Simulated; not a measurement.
Method: DFT PBE, scalar-relativistic, plane waves, PAW. All cells share a 420 eV cutoff and Γ-centred k meshes spaced about 0.3 Å⁻¹ or finer (0.25 for metals, 2π included). No spin polarisation.

Temperature and zero-point effects are left out.

Two forms of Sn3F2 were relaxed alike.

1.

```yaml
crystal:
  lattice:
    - [2.04110, 1.17843, 7.60455]
    - [-2.04110, 1.17843, 7.60455]
    - [0.00000, -2.35686, 7.60455]
  atoms:
    - { symbol: Sn, position: [0.43300, 0.43300, 0.43300] }
    - { symbol: Sn, position: [0.56700, 0.56700, 0.56700] }
    - { symbol: Sn, position: [0.00000, 0.00000, 0.00000] }
    - { symbol: F, position: [0.20922, 0.20922, 0.20922] }
    - { symbol: F, position: [0.79078, 0.79078, 0.79078] }
```

2.

```yaml
crystal:
  lattice:
    - [8.45405, 0.00000, 0.00000]
    - [0.00000, 8.45405, 0.00000]
    - [0.00000, 0.00000, 3.15163]
  atoms:
    - { symbol: Sn, position: [0.76476, 0.26476, 0.50000] }
    - { symbol: Sn, position: [0.23524, 0.73524, 0.50000] }
    - { symbol: Sn, position: [0.26476, 0.23524, 0.50000] }
    - { symbol: Sn, position: [0.73524, 0.76476, 0.50000] }
    - { symbol: Sn, position: [0.00000, 0.00000, 0.00000] }
    - { symbol: Sn, position: [0.50000, 0.50000, 0.00000] }
    - { symbol: F, position: [0.37642, 0.87642, 0.00000] }
    - { symbol: F, position: [0.62358, 0.12358, 0.00000] }
    - { symbol: F, position: [0.12358, 0.37642, 0.00000] }
    - { symbol: F, position: [0.87642, 0.62358, 0.00000] }
```

**Question.** Which would you expect to be lower, and how large is the difference?

**Answer.** Cell 1 is lower, by 16 meV/atom. Cell 1 has space group R-3m (No. 166), 21.9 Å³/atom and no gap on its mesh; cell 2 has space group P4/mbm (No. 127), 22.5 Å³/atom and no gap. Counting F atoms around Sn (those within 1.25 times the shortest such distance or 1.15 times the sum of covalent radii; the shortest distance is added where it is long for a bond; a slash parts the counts of unlike sites), cell 1 has Sn 3 from 2.4 Å/6 from 3.7 Å and cell 2 has Sn 2/4 from 3.3 Å. Both come from trial cells of a structure search, whose lowest cell (C2/m, 22.7 Å³/atom) lies 116 meV/atom below the lower of the two.

For metals, differences of a few meV/atom aren't resolved. Cells relaxed within their symmetry can be saddle points. Some types were kept out of the candidates beforehand, so the set may lack a known form.

Time and hardware: 3 of the runs behind this (PBE cell relaxation; inputs of 5 to 10 atoms) took 4.7 to 10 min of wall time each, on one thread of Intel Xeon Platinum 8259CL (Skylake/Cascade Lake). Launch command: `dft run input.yaml --threads 1 --pin off --max-ram 2560MiB --backend cpu --events-out ev --progress --plain --runs-dir out`. The hosts were shared with other jobs. The program was a development build.
